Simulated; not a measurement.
# ZrO2 (Fm-3m): G0W0 and the treatment of frequencies and band sums

```
Zr O
1.0
     0.00000    2.47040    2.47040
     2.47040    0.00000    2.47040
     2.47040    2.47040    0.00000
Zr O
1 2
Cartesian
  0.0000 0.0000 0.0000
  1.2352 1.2352 1.2352
  3.7056 3.7056 3.7056
```

Held fixed:

```json
{
 "orbitals": "PBE",
 "datasets": "hard PAW set made for 700 eV",
 "k mesh": "4×4×4",
 "response cutoff": "200 eV",
 "wave cutoff": "700 eV",
 "spin-orbit coupling": "off"
}
```

The gap is read from k = (0, -0.5, -0.5) to Γ, linearised, between the Kohn-Sham band edges among the points solved. The direct gap is read between the top filled and lowest empty Kohn-Sham band at Γ. ε∞ is the electronic dielectric constant on this mesh. Runs with cut sums weigh the q → 0 term analytically. The completed-sum build treats it its own way, which on a coarse mesh shifts the gap as well.

| treatment | KS gap (eV) | G0W0 gap (eV) | direct at Γ (eV) | ε∞ |
| --- | --- | --- | --- | --- |
| contour deformation, sums cut at 194 empty bands | 3.60 | 5.14 | 5.78 | 5.5 |
| plasmon pole fitted at 27.05i eV, sums cut at 194 empty bands | 3.60 | 5.04 | 5.71 | 5.5 |
| contour deformation, 79 empty bands and completed sums (trial build, its own q → 0 term) | 3.60 | 5.45 | 6.05 | 5.5 |

Farthest from contour deformation, sums cut at 194 empty bands in the G0W0 gap: contour deformation, 79 empty bands and completed sums (trial build, its own q → 0 term) (+0.31 eV). The nearest differs by 0.092 eV.

The cell is a model at fixed atoms and needn't be the relaxed known crystal. Points k are given in fractions of the reciprocal vectors. The mesh is coarse, so these are values at the stated settings, not converged ones. Band sums or response are cut, so the gap isn't at its basis limit. The gap is read on the mesh, and the crystal's band edges can lie off it. Meshes this coarse can overestimate the dielectric constant by a tenth and more.
